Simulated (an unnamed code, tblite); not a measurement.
# SiGe with GFN2-xTB from a Python script

These are simulated results from tblite 0.8.0, not measurements. The cell was built from a prototype and was relaxed with r2SCAN in plane waves (unnamed code). Not every such cell is a known phase. All runs are without spin polarisation.

It is orthorhombic, Pmma (No. 51); a = 3.925 Å, b = 3.931 Å, c = 5.537 Å in the conventional setting, 21.36 Å³ an atom. Si is surrounded by 2 Si at 2.37 Å and 2 Ge at 2.40 Å; Ge is surrounded by 2 Si at 2.40 Å and 2 Ge at 2.44 Å.

tblite solves periodic systems at the zone centre alone, so the script builds a cluster of 3×3×2 conventional cells (72 atoms), which folds in a coarse mesh of k points.

The script, run.py:

```python
import json
from ase import Atoms
from ase.build import make_supercell
from ase.units import Bohr, GPa, Hartree
from tblite.interface import Calculator

atoms = Atoms(['Si', 'Si', 'Ge', 'Ge'],
              cell=[[3.92528136, 0.0, 0.0], [0.0, 3.93058862, 0.0], [0.0, 0.0, 5.53685646]],
              scaled_positions=[[0.75, 0.0, 0.879987731], [0.25, 0.0, 0.120012269], [0.25, 0.5, 0.369383684], [0.75, 0.5, 0.630616316]],
              pbc=True)
cluster = make_supercell(atoms, [[3, 0, 0], [0, 3, 0], [0, 0, 2]])
calc = Calculator('GFN2-xTB', cluster.numbers, cluster.positions / Bohr, lattice=cluster.cell[:] / Bohr, periodic=cluster.pbc)
calc.set('temperature', 0.02 / Hartree)
calc.set('max-iter', 150)
res = calc.singlepoint()
levels = res.get('orbital-energies') * Hartree
nv = round(res.get('orbital-occupations').sum() / 2)
cells = len(cluster) // len(atoms)
out = {'energy_per_cell': res.get('energy') * Hartree / cells, 'homo': levels[nv - 1], 'lumo': levels[nv],
       'stress': (-res.get('virial') * Hartree / cluster.get_volume() / GPa).tolist(), 'charges': res.get('charges')[:len(atoms)].tolist(), 'electrons': 2 * nv / cells}
json.dump(out, open('results.json', 'w'))
for key, value in out.items():
    print(key, value)
```

Command: `python run.py`.

Output:

```
------------------------------------------------------------
  cycle        total energy    energy error   density error
------------------------------------------------------------
      1     -122.9550920148  -1.2355244E+02   4.5244705E-01
      2     -79.40684099097   4.3548251E+01   5.3812224E-01
      3     -119.1929786583  -3.9786138E+01   3.6351972E-01
      4     -131.7459341094  -1.2552955E+01   8.0518311E-02
      5     -132.1696963262  -4.2376222E-01   4.7169640E-02
      6     -132.1732608638  -3.5645376E-03   1.9188430E-02
      7     -132.1704518230   2.8090408E-03   2.0648779E-02
      8     -132.1587782028   1.1673620E-02   2.1521877E-02
      9     -132.1725589355  -1.3780733E-02   6.1433312E-03
     10     -132.1730659271  -5.0699170E-04   5.0358863E-03
     11     -132.1734509285  -3.8500139E-04   1.7630442E-03
     12     -132.1736991145  -2.4818600E-04   9.7912602E-04
     13     -132.1737028393  -3.7248100E-06   7.0731019E-04
     14     -132.1737217573  -1.8917932E-05   5.1533348E-04
     15     -132.1737234223  -1.6649809E-06   4.0785476E-04
     16     -132.1737267999  -3.3775918E-06   2.0529160E-04
     17     -132.1737272117  -4.1182324E-07   1.5968643E-04
     18     -132.1737290017  -1.7899936E-06   3.9116530E-05
     19     -132.1737290438  -4.2161588E-08   2.3093443E-05
     20     -132.1737290563  -1.2433276E-08   1.2746804E-05
------------------------------------------------------------

energy_per_cell -199.81279797945146
homo -7.581859452771741
lumo -6.21910387115955
stress [[-0.6499076294745313, -6.101897527888797e-16, 9.669801021024614e-08], [-6.149681037815604e-16, -2.79815105404384, 1.8544338881232886e-15], [9.669801019114318e-08, 1.852710968525497e-15, -2.501328127894466]]
charges [0.06858228226340321, 0.06857553502068753, -0.06860285469100574, -0.06851980693627883]
electrons 16.0
```

The cycle table is in hartree for the whole cluster, and the lines after it are in eV (the energy for one cell). The printed stress is in GPa and positive in compression, and the pressure is its mean diagonal.

GFN2-xTB gives a gap of 1.36 eV. On the same cell, plane-wave PBE (unnamed code, 6×6×6 k points and the special points) gives a gap of 0.37 eV and r2SCAN a gap of 0.61 eV; on shared hosts these took about 2.2 and 5.4 core-seconds on the 4-atom cell. Semilocal gaps usually lie below measured ones. xTB was fitted to molecules, so gaps, charges and pressures of solids can be far off, and the gap also depends on the size of the cluster.

The same script was run on cells scaled at fixed shape and fractional coordinates:

```csv
volume (Å³/atom),energy (meV/atom),"pressure (GPa, positive in compression)",gap (eV)
18.79,54.8,10.97,1.27
20.08,2.3,2.93,1.33
21.36,0.0,-1.98,1.36
22.64,29.5,-5.08,1.31
23.92,77.3,-6.60,1.12
```

A Birch-Murnaghan fit puts the minimum at 20.76 Å³/atom, 2.8 % below the given cell, with a bulk modulus of 78.2 GPa at fixed shape.

xTB was fitted mostly to molecules, and a small cluster samples few k points, so gaps, pressures and kinks along a curve can be far from a solid's.

Spin-orbit coupling is left out.
